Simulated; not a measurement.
Two free-standing sheets computed with an electronic-structure code: MoSi2As4 (MoSi2N4-type monolayer, relaxed with r2SCAN, a = 3.601 Å); ZrS2 (2H monolayer, relaxed with r2SCAN, a = 3.578 Å). These are one-electron levels of isolated sheets against the vacuum level; interface dipoles and quasiparticle corrections are left out. Simulated, non-magnetic, generated structures, which need not be known phases.

```csv
level,MoSi2As4 valence top (eV),MoSi2As4 conduction bottom (eV),ZrS2 valence top (eV),ZrS2 conduction bottom (eV)
PBE,-4.84,-4.24,-6.84,-5.87
r2SCAN,-5.04,-4.37,-7.16,-5.89
HSE06,-5.15,-4.29,-7.55,-5.75
PBE0,-5.44,-4.01,-7.93,-5.41
```

**Work out the band offsets of the pair with HSE06.** Valence offset: -5.15 − (-7.55) = 2.40 eV, with MoSi2As4 on top. Conduction offset: |-4.29 − (-5.75)| = 1.46 eV, with ZrS2 lower.

**Which type of alignment is that, and where do carriers collect?** Type III: the conduction bottom of ZrS2 lies 0.60 eV below the valence top of MoSi2As4, so charge would flow and shift the levels. The levels disagree: PBE type III, r2SCAN type III, HSE06 type III, PBE0 type II.

**What is the lattice mismatch?** (3.578 − 3.601)/3.601 = -0.6 %, small enough for a commensurate stack with little strain.

**Do the edges of ZrS2 straddle the water redox levels at pH 0, −4.44 and −5.67 eV?** The conduction bottom, -5.75 eV, lies 1.31 eV below H⁺/H₂, and the valence top, -7.55 eV, 1.88 eV below O₂/H₂O: no.

Where an edge lies off the special points, it is a point of the mesh or the k point where a search put PBE's edge or least direct gap, reused for the other functionals, whose own edges may lie a little apart; PBE's own value is read along its path and can be a few hundredths of an eV high.

The meshes of the hybrids are coarse, so their gaps aren't converged to the digits shown.

Time and hardware: 12 timed runs behind this (inputs of 3 to 7 atoms) took 6.2 s to 11 min of wall time each (median 28 s), on 2 to 4 threads of AMD EPYC 7R13 (Zen 3) or Arm Neoverse V2, plus one NVIDIA H100 GPU for 4 of the runs. Among them: PBE band structure (2 runs), 6.2 to 21 s each on 2 to 4 threads; HSE06 single point (2 runs), 36 s to 11 min each on 2 to 4 threads, plus one NVIDIA H100 GPU for one of the runs. The times give a sense of scale, and aren't a controlled comparison. The hosts were shared, so the times are rough. The program was a development build.
